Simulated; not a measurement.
Elements on the sites of an ideal rock salt lattice, at a guessed lattice constant:

```
N O Al Ta
1.0
    -4.08040    4.08040    0.00000
    -4.08040    0.00000    4.08040
     0.00000    4.08040    4.08040
N O Al Ta
4 4 4 4
Direct
  0.25000 0.75000 0.75000
  0.75000 0.25000 0.75000
  0.25000 0.25000 0.75000
  0.25000 0.75000 0.25000
  0.75000 0.75000 0.75000
  0.75000 0.75000 0.25000
  0.75000 0.25000 0.25000
  0.25000 0.25000 0.25000
  0.00000 0.00000 0.00000
  0.50000 0.00000 0.00000
  0.50000 0.50000 0.00000
  0.50000 0.00000 0.50000
  0.00000 0.50000 0.00000
  0.00000 0.00000 0.50000
  0.00000 0.50000 0.50000
  0.50000 0.50000 0.50000
```

Cell and atoms were relaxed without symmetry on coarser meshes and computed once more. All numbers below come from an electronic-structure code, DFT PBE, scalar-relativistic, plane waves, PAW.

Plane waves to 420 eV, a k mesh through Γ of 7×7×7 on the computed 16-atom cell and Gaussian smearing (0.10 eV); no spin polarisation.

The relaxation ran on 3×3×3 k points with a smearing of 0.1 eV, from sites shaken by 0.02 Å.

Q: What does the relaxation give?

A: A volume of 11.32 Å³/atom and no gap on the mesh. It lies 1.26 eV/atom below the elements' standard states (static lattices, no corrections for gases). The atoms leave their sites by 0.56 Å (root mean square) and 1.00 Å at most, and the cell stretches by up to 24.7 % at fixed volume, so the lattice hasn't survived.

```
CELL_PARAMETERS angstrom
-4.22857 5.62627 0.41299
-4.29513 0.34643 4.09435
-0.22070 5.81856 4.22008
ATOMIC_POSITIONS crystal
N 0.29997 0.71991 0.78529
N 0.77977 0.21044 0.80679
N 0.22825 0.27797 0.71603
N 0.26077 0.69223 0.23135
O 0.69535 0.88981 0.65123
O 0.76829 0.80047 0.25477
O 0.79685 0.21373 0.23920
O 0.30824 0.18454 0.36718
Al 0.97506 0.03023 0.96984
Al 0.54275 0.87881 0.98525
Al 0.39690 0.42044 0.03842
Al 0.50925 0.00258 0.51176
Ta 0.99658 0.51754 0.99461
Ta 0.03729 0.05826 0.41652
Ta 0.98730 0.50412 0.58712
Ta 0.45216 0.58362 0.45639
```

The final mesh leaves forces up to 0.13 eV/Å and stresses up to 0.3 GPa: the relaxation ran on a coarser mesh, so the cell's shape, its bonds and its energy belong partly to that mesh.

Spin-orbit coupling is left out, which matters for the bands of heavy elements.

Cost: 6 timed runs behind this took 1.9 s to 5.2 min of wall time each (median 22 s), on 1 to 4 threads of Arm Neoverse V2 (where recorded). Among them: PBE single point, 89 s on 4 threads; PBE cell relaxation, 5.2 min on 4 threads. Launch command of the longest: `dft run input.yaml --threads 4 --pin off --max-ram 9216MiB --backend cpu --events-out ev --progress --plain --runs-dir out`. This isn't a like-for-like benchmark. Some hosts were shared, and the program was a development build.
